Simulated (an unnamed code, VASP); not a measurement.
**BeTe: VASP beside the unnamed code**

The input INCAR:

```
PREC = Accurate
ENCUT = 520
EDIFF = 1E-6
ISMEAR = 0
SIGMA = 0.02
LREAL = F
LASPH = T
NELM = 100
ALGO = Fast
ISIF = 2
LWAVE = F
LCHARG = F
GGA = CA
NBANDS = 16
```

Contents of KPOINTS:

```
Automatic mesh
0
Gamma
  8 6 8
```

POSCAR

```
BeTe
1.0
    3.9416705380      0.0000000000      0.0000000000
    0.0000000000      5.5743639333      0.0000000000
    0.0000000000      0.0000000000      3.9205255053
Be Te
2 2
Direct
    0.0000000000     -0.0003631261      0.0000000000
    0.5000000000      0.4996368739      0.5000000000
    0.0000000000      0.2503631261      0.5000000000
    0.5000000000      0.7503631261      0.0000000000
```

Input for the unnamed code:

```yaml
crystal:
  lattice:
    - [3.941670538, 0.0, 0.0]
    - [0.0, 5.5743639333, 0.0]
    - [0.0, 0.0, 3.9205255053]
  atoms:
    - { symbol: Be, position: [0.0, -0.0003631261, 0.0] }
    - { symbol: Be, position: [0.5, 0.4996368739, 0.5] }
    - { symbol: Te, position: [0.0, 0.2503631261, 0.5] }
    - { symbol: Te, position: [0.5, 0.7503631261, 0.0] }
basis:
  ecutwfc: 420
kpoints:
  mp_grid: { grid: [8, 6, 8] }
  band_path:
    path:
      - [[0.0, 0.0, 0.0], [0.0, -1.0, 0.0], [0.0, -1.0, 0.25267505]]
      - [[0.0, 0.0, 0.74732495], [0.0, 0.0, 0.0], [-0.75, 0.0, 0.0]]
      - [[-0.25, -1.0, 0.0], [0.0, -1.0, 0.0]]
      - [[0.0, 0.0, 0.0], [0.0, -0.5, 0.5], [-0.5, -0.5, 0.5], [-0.5, -0.5, 0.0], [0.0, 0.0, 0.0], [-0.5, 0.0, 0.5], [-0.5, -0.5, 0.5]]
    npoints: 10
hamiltonian:
  xc: lda
scf:
  occupations: { method: gaussian, width: 0.02 }
  n_extra_bands: 8
output:
  forces: true
  stress: true
  eigenvalues: true
```

Alike in both runs: task single point; functional LDA; k mesh 8 × 6 × 8; occupations gaussian, width 0.02 eV; no spin polarisation.

```csv
,VASP,unnamed code
version,VASP 6.6.1,unnamed code
potentials or method,"VASP PAW LDA potentials, release 64 (Be, Te)","scalar-relativistic, plane waves, PAW"
plane-wave cutoff (eV),520,420
valence electrons in the cell,16,36
```

```tsv
	VASP	unnamed code	unnamed code less VASP
gap on the k mesh at the Fermi level (eV)	1.75	1.77	+0.020
least direct gap on the mesh (eV)	1.77	1.79	+0.020
pressure (GPa)	-0.1	-0.3	-0.26
largest component of the traceless stress (GPa)	0.34	0.34	-0.001
```

The two sets of potentials don't hold the same shells in valence.

Caveats: spin-orbit coupling is left out, which moves the levels of the heavy elements. A k mesh can miss the band edges. LDA gaps usually lie below the measured ones, often by a third to a half.

Time and hardware:

|  | VASP | unnamed code |
| --- | --- | --- |
| wall time | not given | 7.4 s |
| run on | 1 core | 4 threads |
| processor | AMD EPYC 7R13 (Zen 3) | Intel Xeon at 2.7 GHz |
| launch command | `mpirun -np 1 vasp_std > vasp.out` | `dft run input.yaml --threads 4 --pin off --max-ram 8192MiB --backend cpu --events-out ev --progress --plain --runs-dir out` |

Each time is that of a single run on a host shared with other jobs, which can slow it. A time includes anything else that the run computed. The unnamed code was a development build. These times show the scale of the cost.
